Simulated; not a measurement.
A crystal relaxed with r2SCAN has space group R3m:H (No. 160) and a = 3.418 Å, c = 33.840 Å.

```json
{"atom": "Al", "site": "3a", "x": "0.6667", "y": "0.3333", "z": "0.3322"}
{"atom": "In", "site": "3a", "x": "0.6667", "y": "0.3333", "z": "0.0792"}
{"atom": "In", "site": "3a", "x": "0.3333", "y": "0.6667", "z": "0.1666"}
{"atom": "In", "site": "3a", "x": "0.0000", "y": "0.0000", "z": "0.2536"}
{"atom": "Xx", "site": "3a", "x": "0.6667", "y": "0.3333", "z": "0.0145"}
{"atom": "Xx", "site": "3a", "x": "0.3333", "y": "0.6667", "z": "0.1031"}
{"atom": "Xx", "site": "3a", "x": "0.0000", "y": "0.0000", "z": "0.1902"}
{"atom": "Xx", "site": "3a", "x": "0.6667", "y": "0.3333", "z": "0.2773"}
```

The r2SCAN gap is direct at Γ: 0.43 eV. The HSE06 gap is direct at Γ: 1.09 eV. Meshes: r2SCAN 8×8×8, HSE06 6×6×6.

Question: Which element is Xx?
A. Bi
B. As
C. N
D. P

Answer: C. Xx is N: an ordered 8-atom cell of AlIn3N4 on the zincblende lattice (R3m). Al is surrounded by 4 N at 1.86–2.04 Å; In is surrounded by 4 N at 2.13–2.19 Å; In is surrounded by 4 N at 2.13–2.15 Å; N is surrounded by 3 Al at 2.04 Å and 1 In at 2.19 Å; N is surrounded by 4 In at 2.13–2.15 Å; N is surrounded by 1 Al at 1.86 Å and 3 In at 2.13 Å.

(Calculated; spin-unpolarised; the phase may be known or hypothetical.)

No spin-orbit coupling is included; it can move band edges with weight on the heavy atoms by tenths of an eV.

Run times: 5 timed runs behind this (inputs of 8 atoms) needed 5.1 s to 3.9 min of wall time each (median 36 s), on 4 threads of Intel Xeon 6975P-C (Granite Rapids). Among them: r2SCAN single point, 12 s; r2SCAN relaxation, 38 s; HSE06 single point, 3.9 min. This isn't a like-for-like benchmark. The hosts were shared with other jobs. The program was a development build.
